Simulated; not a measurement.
All numbers below come from an electronic-structure code, DFT PBE, scalar-relativistic, plane waves, PAW. Settings: cutoff 420 eV, Γ-centred meshes spaced at most about 0.3 Å⁻¹, and about 0.25 Å⁻¹ or finer for metals (2π included), Gaussian smearing. No spin polarisation.

Each guess is relaxed in cell and atoms at zero pressure, on a coarse mesh first where it starts far from rest and then on a converged one. The steps can't lower the symmetry of the start, but it can rise. Energies are static (0 K, no zero-point motion).

Two unrelaxed guesses for ScInS3:

A.

```
Sc In S
1.0
     5.29840    0.00000    0.00000
    -2.64920    4.58855    0.00000
     0.00000    0.00000    4.96423
Sc In S
1 1 3
Direct
  0.00000 0.00000 0.00000
  0.00000 0.00000 0.50000
  0.50000 0.00000 0.00000
  0.00000 0.50000 0.00000
  0.50000 0.50000 0.00000
```

B.

```
Sc In S
1.0
    -2.93409    3.39457    3.43736
     2.93409   -3.39457    3.43736
     2.93409    3.39457   -3.43736
Sc In S
1 1 3
Cartesian
  0.0000 0.0000 3.4374
  0.0000 0.0000 0.0000
  0.0000 4.3272 0.0000
  0.0000 2.4619 0.0000
  2.9341 0.0000 0.0000
```

Question: Do they relax into the same structure? If not, which is lower?

Answer: No. B ends lower, by 114 meV/atom. A: P6/mmm at 24.1 Å³/atom → P6/mmm at 29.0 Å³/atom; B: Immm at 27.4 Å³/atom → Immm at 43.3 Å³/atom. Counting S atoms around In and Sc (those within 1.25 times the shortest such distance or 1.15 times the sum of covalent radii, 1.27 where that leaves under three; a plus sign parts nearer from farther groups; the shortest distance is added where it exceeds 1.18 times the sum of covalent radii), the end of A has Sc 6, In 12 from 4.0 Å and the end of B has Sc 4, In 2+2. End of A. Conventional cell: a = 5.285 Å, c = 5.999 Å. Sc has 6 S at 2.64 Å and 2 In at 3.00 Å; In has 2 Sc at 3.00 Å; S has 4 S at 2.64 Å and 2 Sc at 2.64 Å. End of B. Conventional cell: a = 4.558 Å, b = 8.084 Å, c = 11.750 Å. Around Sc lie 4 S at 2.67 Å; around In lie 2 S at 2.28 Å and 2 S at 2.66 Å; S on a site of symmetry m2m has 1 In at 2.66 Å, 2 Sc at 2.67 Å, 1 S at 2.76 Å and 2 S at 3.50 Å; 1 more site not described.

Ends held by symmetry can be saddle points. Neither end is the lowest form computed: that has space group Pm (No. 6) and lies 0.62 eV/atom below the better end. Weakly bound directions are ill-defined at this level, which has no dispersion term (Immm), and this can change margins and order among such cells. Some candidate types were left out of the draw beforehand, so a known form may be missing.
